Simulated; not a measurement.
Method: DFT PBE, scalar-relativistic, plane waves, PAW. Settings: cutoff 420 eV, Γ-centred meshes spaced at most about 0.3 Å⁻¹, and about 0.25 Å⁻¹ or finer for metals (2π included), Gaussian smearing. No spin polarisation.

These are static total energies at zero pressure.

Two relaxed structures of Al₅Ga:

A.

```
CELL_PARAMETERS angstrom
2.02278 -6.17831 0.00000
2.02278 6.17831 0.00000
0.00000 0.00000 4.02163
ATOMIC_POSITIONS crystal
Al 0.66858 0.33142 0.00000
Al 0.33142 0.66858 0.00000
Al 0.83198 0.16803 0.50000
Al 0.16803 0.83198 0.50000
Al 0.50000 0.50000 0.50000
Ga 0.00000 0.00000 0.00000
```

B.

```
CELL_PARAMETERS angstrom
2.84176 0.00000 0.00000
0.00000 2.84176 0.00000
0.00000 0.00000 12.47555
ATOMIC_POSITIONS crystal
Al 0.50000 0.50000 0.16959
Al 0.00000 0.00000 0.33425
Al 0.50000 0.50000 0.83041
Al 0.00000 0.00000 0.66575
Al 0.50000 0.50000 0.50000
Ga 0.00000 0.00000 0.00000
```

**Question.** Which arrangement of the elements on these sites is preferred, and by what margin?

**Answer.** They are level within the accuracy (2 meV/atom apart, with B the lower in these runs). The two share one framework of sites and differ in which element sits where. A has Al and Ga ordered on fcc sites, space group Cmmm (No. 65), 16.8 Å³/atom and no gap on its mesh; B has Al and Ga ordered on fcc sites, space group P4/mmm (No. 123), 16.8 Å³/atom and no gap. Counting all near atoms (those within 1.25 times the shortest distance at each site), A and B both have Al 12, Ga 12. Both come from invented guesses. The lowest form computed isn't among them: it has Al and Ga ordered on fcc sites, space group P-3m1 (No. 164), 16.8 Å³/atom and lies 7 meV/atom below the best shown.

The k mesh leaves some 4 meV/atom of noise in the energy of each metallic cell. Cells relaxed within their symmetry can be saddle points.
